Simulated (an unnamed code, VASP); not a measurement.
# Al26BN27 (B_Al) in two plane-wave programs

One calculation is typed for both programs; each brings its own data sets. How far apart do they land? Of the first pair: The structure shown is the start of the unnamed-code relaxation below; VASP solves that cell, so the two are compared at the walk's first step.

Main program and level: unnamed code; plane waves, with VASP 6.6.1 beside it; r2SCAN.

## (1) Set-up

The cell holds 54 atoms: 26 Al, 27 N and 1 B. Cell: a = 9.269 Å, b = 9.269 Å, c = 9.269 Å, α = 60.0°, β = 60.0°, γ = 60.0°. It derives from AlN (AlN (F-43m)). Nearest the centre at fractional (0.333, 0.667, 0.667): B54 at 0.05 Å, N44 at 1.85 Å, N41 at 1.87 Å, N43 at 1.88 Å, N35 at 1.94 Å, Al12 at 3.05 Å, Al9 at 3.06 Å, Al26 at 3.08 Å. The cell carries charge +1.

Structure file:

```xyz
54
Lattice="0.0000 6.5542 6.5542 6.5542 0.0000 6.5542 6.5542 6.5542 0.0000" Properties=species:S:1:pos:R:3 pbc="T T T"
Al    0.0352    6.5218    6.5395
Al    2.2311    8.7536    6.5659
Al    4.4132   10.9037    6.5678
Al    2.2224    6.5517    8.7717
Al    4.4106    8.7141    8.7251
Al    6.5195    4.4050    2.1904
Al    4.3580    6.5658   10.8764
Al    6.5817    2.2179    4.3949
Al    8.7354    4.4178    4.3570
Al    6.5887    8.7132    2.2102
Al    8.7401    4.4121    8.7650
Al   10.9234    6.5577    8.6890
Al    2.2296    2.1827    4.3474
Al    4.3408    4.3777    4.4096
Al    6.5777    6.5238    4.3375
Al    4.3903    2.1850    6.5087
Al    6.5570    4.3389    6.5937
Al    6.5652   10.8753    4.3757
Al    8.7486    6.5829   10.8839
Al   10.9287    8.7312   10.8745
Al    2.2149    4.4051    6.5722
Al    4.4099    6.5795    6.5392
Al    6.5331    8.7835    6.5625
Al    4.3614    4.3468    8.6951
Al    6.5083    6.5362    8.7304
Al    8.7323    8.7634    8.6959
N     1.1212    1.0814    1.0530
N     3.2826    3.2946    1.0459
N     5.4717    5.4687    1.1409
N     3.2822    1.0459    3.2950
N     5.4608    3.2992    3.2323
N     7.6195    5.4838    3.3129
N     5.4608    1.1311    5.4934
N     7.6915    3.2638    5.4444
N     9.8584    5.4541    5.4206
N     1.1282    3.3120    3.2767
N     3.2509    5.4681    3.3192
N     5.4746    7.6744    3.3166
N     3.2998    3.2396    5.4859
N     5.4819    5.4719    5.4171
N     7.6817    7.6689    5.4895
N     5.4187    3.2521    7.6427
N     7.6699    5.4963    7.6741
N     9.8234    7.6088    7.6147
N     1.0880    5.4135    5.4739
N     3.2281    7.6402    5.4698
N     5.4988    9.7979    5.4581
N     3.2876    5.4132    7.6420
N     5.4632    7.6898    7.6215
N     7.6190    9.8249    7.6878
N     5.4173    5.4679    9.8094
N     7.6693    7.6156    9.7993
N     9.7864    9.8231    9.8517
B     8.7592    6.5473    6.5994
```

## (2) the unnamed code: relaxation, r2SCAN

The unnamed code runs on its PAW soft_1 files.

The two programs are compared at the cell with which this relaxation starts, whose forces are those of its first step.

input.yaml reads:

```yaml
crystal:
  lattice:
    - [0.0, 6.55418986, 6.55418986]
    - [6.55418986, 0.0, 6.55418986]
    - [6.55418986, 6.55418986, 0.0]
  atoms:
    - { symbol: Al, position: [0.0, 0.0, 0.0] }
    - { symbol: "N", position: [0.08333333, 0.08333333, 0.08333333] }
    - { symbol: Al, position: [0.0, 0.0, 0.33333333] }
    - { symbol: "N", position: [0.08333333, 0.08333333, 0.41666667] }
    - { symbol: Al, position: [0.0, 0.0, 0.66666667] }
    - { symbol: "N", position: [0.08333333, 0.08333333, 0.75] }
    - { symbol: Al, position: [0.0, 0.33333333, 0.0] }
    - { symbol: "N", position: [0.08333333, 0.41666667, 0.08333333] }
    - { symbol: Al, position: [0.0, 0.33333333, 0.33333333] }
    - { symbol: "N", position: [0.08333333, 0.41666667, 0.41666667] }
    - { symbol: Al, position: [0.0, 0.33333333, 0.66666667] }
    - { symbol: "N", position: [0.08333333, 0.41666667, 0.75] }
    - { symbol: Al, position: [0.0, 0.66666667, 0.0] }
    - { symbol: "N", position: [0.08333333, 0.75, 0.08333333] }
    - { symbol: Al, position: [0.0, 0.66666667, 0.33333333] }
    - { symbol: "N", position: [0.08333333, 0.75, 0.41666667] }
    - { symbol: Al, position: [0.0, 0.66666667, 0.66666667] }
    - { symbol: "N", position: [0.08333333, 0.75, 0.75] }
    - { symbol: Al, position: [0.33333333, 0.0, 0.0] }
    - { symbol: "N", position: [0.41666667, 0.08333333, 0.08333333] }
    - { symbol: Al, position: [0.33333333, 0.0, 0.33333333] }
    - { symbol: "N", position: [0.41666667, 0.08333333, 0.41666667] }
    - { symbol: Al, position: [0.33333333, 0.0, 0.66666667] }
    - { symbol: "N", position: [0.41666667, 0.08333333, 0.75] }
    - { symbol: Al, position: [0.33333333, 0.33333333, 0.0] }
    - { symbol: "N", position: [0.41666667, 0.41666667, 0.08333333] }
    - { symbol: Al, position: [0.33333333, 0.33333333, 0.33333333] }
    - { symbol: "N", position: [0.41666667, 0.41666667, 0.41666667] }
    - { symbol: Al, position: [0.33333333, 0.33333333, 0.66666667] }
    - { symbol: "N", position: [0.41666667, 0.41666667, 0.75] }
    - { symbol: Al, position: [0.33333333, 0.66666667, 0.0] }
    - { symbol: "N", position: [0.41666667, 0.75, 0.08333333] }
    - { symbol: Al, position: [0.33333333, 0.66666667, 0.33333333] }
    - { symbol: "N", position: [0.41666667, 0.75, 0.41666667] }
    - { symbol: B, position: [0.33333333, 0.66666667, 0.66666667] }
    - { symbol: "N", position: [0.41666667, 0.75, 0.75] }
    - { symbol: Al, position: [0.66666667, 0.0, 0.0] }
    - { symbol: "N", position: [0.75, 0.08333333, 0.08333333] }
    - { symbol: Al, position: [0.66666667, 0.0, 0.33333333] }
    - { symbol: "N", position: [0.75, 0.08333333, 0.41666667] }
    - { symbol: Al, position: [0.66666667, 0.0, 0.66666667] }
    - { symbol: "N", position: [0.75, 0.08333333, 0.75] }
    - { symbol: Al, position: [0.66666667, 0.33333333, 0.0] }
    - { symbol: "N", position: [0.75, 0.41666667, 0.08333333] }
    - { symbol: Al, position: [0.66666667, 0.33333333, 0.33333333] }
    - { symbol: "N", position: [0.75, 0.41666667, 0.41666667] }
    - { symbol: Al, position: [0.66666667, 0.33333333, 0.66666667] }
    - { symbol: "N", position: [0.75, 0.41666667, 0.75] }
    - { symbol: Al, position: [0.66666667, 0.66666667, 0.0] }
    - { symbol: "N", position: [0.75, 0.75, 0.08333333] }
    - { symbol: Al, position: [0.66666667, 0.66666667, 0.33333333] }
    - { symbol: "N", position: [0.75, 0.75, 0.41666667] }
    - { symbol: Al, position: [0.66666667, 0.66666667, 0.66666667] }
    - { symbol: "N", position: [0.75, 0.75, 0.75] }
  host:
    repeats: [3, 3, 3]
    atoms:
      - { symbol: Al, position: [0.0, 0.0, 0.0] }
      - { symbol: "N", position: [0.25, 0.25, 0.25] }
total_charge: 1
basis:
  ecutwfc: 500
  xc_grid: 2
hamiltonian:
  xc: r2scan
  pseudopotentials: { kind: paw, paw: { folder: soft_1 } }
kpoints:
  mp_grid: { grid: [1, 1, 1], shift: [0.25, 0.25, 0.25] }
magnetization:
  spin_polarized: true
  initial_magnetization: 1
  spin_locking: { lock_magnetization: hard }
scf:
  occupations: { method: fixed }
  max_iter: 60
output:
  forces: true
  charged_corrections:
    epsilon: 4.64
    static_epsilon: 8.51
    defect_position: [0.333333, 0.666667, 0.666667]
relax:
  f_tol: 0.02
  max_steps: 80
  random_displacement: { amplitude: 0.05, seed: 9071 }
checkpoint:
  write: "../qp1_M1.relax.run"
  compress: false
  write_wavefunctions: true
  write_every: 100000
```

On the command line:

```
$ dft run input.yaml --threads 4 --pin off --max-ram 7536MiB --backend cpu --events-out ev --progress --plain --runs-dir out
```

Numbers of over 12 decimals in the logs are rounded to 6 here.

The log of the run:

```text
Warning: This run holds its total moment fixed (magnetization.spin_locking.lock_magnetization: hard) and mixes its density by anderson or broyden (scf.mixing.algorithm, typed or taken by auto). Slabs with a fixed moment have converged under broyden above another state at the same moment, at the default mixing steps and at smaller ones, and under scf.lower_state_search: standard, light or off a state that such a mixer [...]
Engine: dft, aarch64-unknown-linux-gnu
Pseudopotentials: kind: paw
Pseudopotential: Al, paw, valence charge 3, recommended cutoff 500 eV (meta_gga), soft_1/Al.paw
Pseudopotential: N, paw, valence charge 5, recommended cutoff 500 eV (meta_gga), soft_1/N.paw
Pseudopotential: B, paw, valence charge 3, recommended cutoff 500 eV (meta_gga), soft_1/B.paw
Functional definition: r2SCAN
  parameter k0 = 0.174
  parameter k1 = 0.065
  parameter a1 = 4.9479
  exchange = r2scan_x(k0 = k0, k1 = k1, a1 = a1)
  correlation = r2scan_c
Crystal: 54 atoms, lattice volume = 563.102 Å³
Basis set: ecut = 500 eV, 14331 PW (Γ), exchange–correlation on 144×144×144 points (8 copies of the dense FFT grid, shifted against one another)
Bands: 162, of which v1, the nominal top of the filled ones, is band 108 counted from 1 (107 counted from 0)
Symmetry: 1 space group operations
k-points: 1
Non-local potential: Al, projectors of the file, l = 0: 2, l = 1: 2, l = 2: 1
Non-local potential: N, projectors of the file, l = 0: 2, l = 1: 2, l = 2: 1
Non-local potential: B, projectors of the file, l = 0: 2, l = 1: 2, l = 2: 1
PAW form: soft (Blöchl's): semilocal exchange-correlation on the pseudo side does not see the compensation charge
PAW frozen core: Al, regenerated for the run's functional (the file was generated under x = pbe(κ = 0.804, μ = 0.219515), c = pbe(β = 0.066725))
PAW frozen core: N, regenerated for the run's functional (the file was generated under x = pbe(κ = 0.804, μ = 0.219515), c = pbe(β = 0.066725))
PAW frozen core: B, regenerated for the run's functional (the file was generated under x = pbe(κ = 0.804, μ = 0.219515), c = pbe(β = 0.066725))
PAW one-centre angular grid: Al, 302 points (default); XC on 160 Gauss nodes
PAW one-centre angular grid: N, 302 points (default); XC on 160 Gauss nodes
PAW one-centre angular grid: B, 302 points (default); XC on 223 of its mesh's 2233 points in the sphere
Initial density: superposition of atomic densities (chi_scale 0.1, normalization cell, long waves kept (reshape's long-wave potential 0.12 eV rms))
Starting moments: Σ|m| = 1 μB on 54 of 54 sites
Initial wavefunctions: pseudopotential atomic-orbital guess
Functional: x = r2scan, c = r2scan; τ floored in thin density (d = 2e-4 eV/Å³)
SCF iter   1: F=—  HF=-24714.625088 eV  |F-HF|=—  |Δ(HF+E_count)|=         —  Δρ=7.07e-2 (↑7.05e-2 ↓7.07e-2)  dr2=1.40e2  dr2_τ=3.77e0  dr2_m=2.10e-1  M=1.000 μB ∫|m|=1.012 μB  β_m=1.20  ethr=3.10e-3  ⟨swp⟩=5.0  Hψ=1070  notcnv=0  defer=100
preconditioner: auto → Resta (q_TF=auto, 2.324 Å⁻¹)  ε∞=3.3  [insulator: Δε(μ)=0.172 eV  Ē_g=15.171 eV  n_scr=112 (ndim 8)  ℏωp=22.9 eV  f_vac=0.000  ε∞_Penn≈3.3]
spin=Collinear: Resta preconditioning applied to the charge; magnetization (m = ρ↑ − ρ↓) channel mixes plain (no charge-response kernel on spin).
SCF iter   2: F=—  HF=-24686.475700 eV  |F-HF|=—  |Δ(HF+E_count)|=    2.81e1  Δρ=3.64e-2 (↑3.64e-2 ↓3.58e-2)  dr2=3.72e1  dr2_τ=3.09e-1  dr2_m=8.49e-3  M=1.000 μB ∫|m|=1.150 μB  β_m=1.20  ethr=3.10e-3  ⟨swp⟩=3.0  Hψ=570  notcnv=0  defer=103  κ⁻¹=1.0e0(r=1)
SCF iter   3: F=—  HF=-24682.326583 eV  |F-HF|=—  |Δ(HF+E_count)|=    4.15e0  Δρ=2.06e-2 (↑1.81e-2 ↓2.06e-2)  dr2=5.46e0  dr2_τ=6.60e-2  dr2_m=1.38e-1  M=1.000 μB ∫|m|=1.327 μB  β_m=1.20  ethr=3.10e-3  ⟨swp⟩=4.0  Hψ=459  notcnv=0  defer=100  κ⁻¹=7.2e-2(r=2)
SCF iter   4: F=—  HF=-24682.695828 eV  |F-HF|=—  |Δ(HF+E_count)|=   3.69e-1  Δρ=1.35e-2 (↑1.35e-2 ↓1.35e-2)  dr2=2.42e0  dr2_τ=3.06e-2  dr2_m=4.06e-3  M=1.000 μB ∫|m|=1.246 μB  β_m=1.20  ethr=2.54e-3  ⟨swp⟩=2.0  Hψ=347  notcnv=0  defer=101  κ⁻¹=1.4e-2(r=3)
SCF iter   5: F=—  HF=-24682.923541 eV  |F-HF|=—  |Δ(HF+E_count)|=   2.28e-1  Δρ=7.29e-3 (↑5.71e-3 ↓7.29e-3)  dr2=6.54e-1  dr2_τ=9.28e-3  dr2_m=2.48e-2  M=1.000 μB ∫|m|=1.227 μB  β_m=1.20  ethr=1.13e-3  ⟨swp⟩=2.0  Hψ=321  notcnv=0  defer=103  κ⁻¹=2.5e-3(r=4)
[...]
atom  46  N     -0.00200941    -0.00034754     0.00162506
  atom  47  Al     0.00161293     0.00000305    -0.00379112
  atom  48  N      0.00227326    -0.00265994     0.00167535
  atom  49  Al    -0.00550342     0.00124690    -0.00098895
  atom  50  N      0.00056560     0.00254385    -0.00075901
  atom  51  Al    -0.00288794    -0.00062001     0.00077606
  atom  52  N     -0.00044585    -0.00192817     0.00232551
  atom  53  Al    -0.00119045     0.00361482    -0.00062036
  atom  54  N      0.00234250    -0.00091626    -0.00133099
  max |Σ_I F_I| component: 1.64e-2 eV/Å
--- Charged-cell corrections in eV (Makov–Payne, q = +1.000 e, ε = 8.510) ---
  F (periodic)     = -24686.207413  (uncorrected; the corrections below are reported, never added to it)
  E_corr1          = +0.295917  (monopole, q²α_M/2εL)
  F Makov-Payne    = -24685.911497  (F + E_corr1; no measured alignment; for a localised charge, not one spread in a band: unchecked)
  no potential alignment in this run, which stands beside a crystal: run the host's input off dft write-host-input, and read the two finished runs by dft place-levels (neither reads a slab, a wire or a sheet, whose cell leaves a vacuum)
--- Band table (eV) ---
  k-point 0 ↑: bands = [... 104 lower, 6.3382, 6.3638, 6.5719, 6.5744, 11.2329, 11.7071, 11.7535, 11.8005, ... 50 higher]
  k-point 0 ↓: bands = [... 104 lower, 6.3780, 6.5539, 6.5829, 8.2315, 11.2367, 11.7097, 11.7564, 11.8195, ... 50 higher]
--- Relaxed structure (19 steps of the walk, 18 accepted, 0 SCFs on fresh bases) ---
  F+E_penalty+E_count = -24686.20741328 eV   max|allowed force component| = 1.471e-2 eV/Å
  atoms:
    - { symbol: Al, position: [-0.00191385, -0.000341569, 0.00364899] }
    - { symbol: N, position: [0.083150, 0.083072, 0.085276] }
    - { symbol: Al, position: [-0.000729781, -1.0205795155627487e-5, 0.334312] }
    - { symbol: N, position: [0.083365, 0.082037, 0.419110] }
    - { symbol: Al, position: [0.00558934, -0.0022581, 0.667190] }
    - { symbol: N, position: [0.081889, 0.082468, 0.754077] }
    - { symbol: Al, position: [-0.00198156, 0.332369, 0.00366239] }
    - { symbol: N, position: [0.081205, 0.415567, 0.088332] }
    - { symbol: Al, position: [-0.00236178, 0.331997, 0.338323] }
    - { symbol: N, position: [0.081548, 0.415881, 0.421193] }
    - { symbol: Al, position: [-0.00192411, 0.332456, 0.670802] }
    - { symbol: N, position: [0.081833, 0.416172, 0.754059] }
    - { symbol: Al, position: [0.00285332, 0.663462, 0.00397084] }
    - { symbol: N, position: [0.081541, 0.749371, 0.087935] }
    - { symbol: Al, position: [-0.00212006, 0.665696, 0.337921] }
    - { symbol: N, position: [0.083847, 0.749867, 0.418430] }
    - { symbol: Al, position: [0.00572948, 0.663328, 0.666700] }
    - { symbol: N, position: [0.115051, 0.736621, 0.747004] }
    - { symbol: Al, position: [0.332091, 0.00224244, -0.00305486] }
    - { symbol: N, position: [0.417428, 0.089467, 0.075700] }
    - { symbol: Al, position: [0.330860, 0.00990703, 0.327417] }
    - { symbol: N, position: [0.415642, 0.082316, 0.418493] }
    - { symbol: Al, position: [0.328950, -0.00220875, 0.666743] }
    - { symbol: N, position: [0.415988, 0.085684, 0.747291] }
    - { symbol: Al, position: [0.329073, 0.337240, 0.00397949] }
    - { symbol: N, position: [0.415034, 0.415879, 0.087945] }
    - { symbol: Al, position: [0.331348, 0.332241, 0.337911] }
    - { symbol: N, position: [0.415537, 0.418198, 0.418426] }
    - { symbol: Al, position: [0.328949, 0.340089, 0.666686] }
    - { symbol: N, position: [0.402235, 0.449405, 0.747037] }
    - { symbol: Al, position: [0.329409, 0.663799, 0.00324043] }
    - { symbol: N, position: [0.417554, 0.751922, 0.075133] }
    - { symbol: Al, position: [0.331280, 0.665652, 0.326328] }
    - { symbol: N, position: [0.431605, 0.765959, 0.370021] }
    - { symbol: B, position: [0.311547, 0.646003, 0.730734] }
    - { symbol: N, position: [0.401718, 0.736135, 0.746546] }
    - { symbol: Al, position: [0.667872, 0.00227376, -0.00281368] }
    - { symbol: N, position: [0.748809, 0.083142, 0.085118] }
    - { symbol: Al, position: [0.665717, 8.244859258182968e-5, 0.334185] }
    - { symbol: N, position: [0.749887, 0.084228, 0.416062] }
    - { symbol: Al, position: [0.666801, 0.00119262, 0.664595] }
    - { symbol: N, position: [0.751100, 0.085468, 0.747611] }
    - { symbol: Al, position: [0.665304, 0.332450, 0.00365237] }
    - { symbol: N, position: [0.748741, 0.417500, 0.085269] }
    - { symbol: Al, position: [0.665646, 0.333627, 0.334304] }
    - { symbol: N, position: [0.747680, 0.417733, 0.419104] }
    - { symbol: Al, position: [0.663340, 0.339981, 0.667199] }
    - { symbol: N, position: [0.748130, 0.416229, 0.754080] }
    - { symbol: Al, position: [0.667855, 0.666477, -0.00305448] }
    - { symbol: N, position: [0.755090, 0.751821, 0.075680] }
    - { symbol: Al, position: [0.675535, 0.665233, 0.327431] }
    - { symbol: N, position: [0.747976, 0.749981, 0.418498] }
    - { symbol: Al, position: [0.663334, 0.663345, 0.666774] }
    - { symbol: N, position: [0.751332, 0.750343, 0.747289] }
```

It took 6 min on 4 threads of Arm Neoverse V1, shared host; peak memory 1.8 GiB.

(Continued in part 2 of 2.)

[Lines on the potential files, build, host, timing and source positions are cut from VASP's logs without a mark.]

[Logs are printed without paths, hosts, clocks, repeated set-up lines and the standing remarks that a program may print on its own settings, such as how far it seeks lower states.]

[Hosts, paths, dates, database ids (printed as entryN), source tags and the programs' standing remarks are cut or masked in the printed files.]

[VASP runs that did not converge can be left out without a line of their own.]
